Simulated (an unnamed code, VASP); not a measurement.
**AlO: VASP and the unnamed code over several settings**

```
Al O
1.0
     2.78753    0.00000    0.00000
     0.00000    2.78753    0.00000
     0.00000    0.00000    2.78753
Al O
1 1
Cartesian
  1.3938 1.3938 1.3938
  0.0000 0.0000 0.0000
```

Change from the starting cell: volume scaled by 1.02.

Single points on this cell with VASP 6.6.1 and the unnamed code. Each row is one pair of runs. Alike in all rows: spin: off; k mesh: 10 × 10 × 10; smearing: fermi-dirac, width 0.05 eV; VASP's potentials, cutoff: VASP PAW PBE potentials, release 64 (Al, O), 520 eV.

```tsv
level	unnamed code's potentials, cutoff	gap on the k mesh at the Fermi level (eV), VASP	gap on the k mesh at the Fermi level (eV), the unnamed code	pressure (GPa), VASP	pressure (GPa), the unnamed code
PBE	unnamed-code PAW, 420 eV	none	none	-2.6	-2.5
PBE	unnamed-code PAW earlier set, 1050 eV	none	none	-2.6	-2.5
PBE	SSSP efficiency PAW, 680 eV	none	none	-2.6	-2.5
PBE	JTH PAW, 1380 eV	none	none	-2.6	-2.8
PBE	SPMS NC, 1034 eV	none	none	-2.6	-2.8
PBE	PseudoDojo standard (PBE files), 1143 eV	none	none	-2.6	-2.9
PBE	PseudoDojo stringent (PBE files), 1252 eV	none	none	-2.6	-2.9
PBE	unnamed-code NC, 1240 eV	none	none	-2.6	-2.5
```

Pressure (GPa): the two programs differ by at most 0.3.

A gap of «none» marks a metal or a gap that the smearing closes.

Caveats: an odd number of electrons without spin polarisation forces a metal (some rows); a magnetic or distorted state may lie lower (some rows); the pressure holds a Pulay correction of +0.6 GPa for the finite cutoff (unnamed code); the pressure holds a Pulay correction of +0.4 GPa for the finite cutoff (unnamed code).

Wall times: PBE single point in the unnamed code (8 runs), 0.71 to 1.7 s each on 1 to 2 threads. They ran on various Arm Neoverse and Intel Xeon processors. The times give a sense of scale, and aren't a controlled comparison. The hosts were shared, and the unnamed code was a development build.
